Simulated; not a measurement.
Method: DFT PBE, scalar-relativistic, plane waves, PAW. Cutoff 420 eV, Γ-centred meshes of about 0.25 Å⁻¹ or finer for metals and 0.3 Å⁻¹ for insulators (2π included), Gaussian smearing. No spin polarisation.

All energies are static (0 K, no zero-point motion).

Compare these two cells of MgCd₂Se, each relaxed at this level.

A.

Space group I4/mmm (No. 139). a = 3.938 Å, b = 3.938 Å, c = 12.580 Å, α = 90.00°, β = 90.00°, γ = 90.00°
```csv
atom,site,symmetry,x,y,z
Mg,2a,4/mmm,0.0000,0.0000,0.0000
Cd,4e,4mm,0.5000,0.5000,0.2271
Se,2b,4/mmm,0.5000,0.5000,0.0000
```

B.

Space group Pmm2 (No. 25). a = 3.643 Å, b = 3.794 Å, c = 7.277 Å, α = 90.00°, β = 90.00°, γ = 90.00°
| atom | site | symmetry | x | y | z |
| --- | --- | --- | --- | --- | --- |
| Mg | 1c | mm2 | 0.5000 | 0.0000 | 0.5445 |
| Cd | 1d | mm2 | 0.5000 | 0.5000 | 0.1039 |
| Cd | 1a | mm2 | 0.0000 | 0.0000 | 0.8961 |
| Se | 1b | mm2 | 0.0000 | 0.5000 | 0.4555 |

**Question.** Which would you expect to be lower, and how large is the difference?

**Answer.** A is lower, by 77 meV/atom. A has space group I4/mmm (No. 139), 24.4 Å³/atom and no gap on its mesh; B has space group Pmm2 (No. 25), 25.1 Å³/atom and no gap. Counting Cd or Mg atoms around Se (for each partner element, those within 1.25 times its shortest distance or 1.15 times the sum of covalent radii, where it is the nearest in units of that sum or under 1.3; a plus sign parts groups by distance over the sum of covalent radii), A has Se 6 and B has Se 4+2+2. The denser one is the lower, and pressure would at first widen the difference. In A, around Mg lie 4 Se at 2.78 Å; Cd is surrounded by 4 Cd at 2.84 Å and 1 Se at 2.86 Å; Se has 4 Mg at 2.78 Å and 2 Cd at 2.86 Å. In B, Mg has 4 Se at 2.71 Å, 2 Cd at 3.14 Å, 4 Mg at 3.64–3.79 Å and 2 Cd at 3.73 Å; Cd on its first site has 4 Cd at 3.03 Å, 2 Se at 3.14 Å, 4 Cd at 3.64–3.79 Å and 2 Mg at 3.73 Å; around Se lie 4 Mg at 2.71 Å, 2 Cd at 3.14 Å, 4 Se at 3.64–3.79 Å and 2 Cd at 3.73 Å; 1 more site not described. Both come from trial cells of a structure search, whose lowest cell (P4/nmm, 23.3 Å³/atom) lies 70 meV/atom below the lower of the two.

Cells relaxed within their symmetry can be saddle points. Some types were kept out of the candidates beforehand, so the set may lack a known form.

Run times: 3 of the runs behind this (PBE cell relaxation; inputs of 4 to 8 atoms) took 2.9 to 12 min of wall time each, on one thread of Intel Xeon at 2.7 GHz. Launch command: `dft run input.yaml --threads 1 --pin off --max-ram 2560MiB --backend cpu --events-out ev --progress --plain --runs-dir out`. The hosts were shared, and the program was a development build.
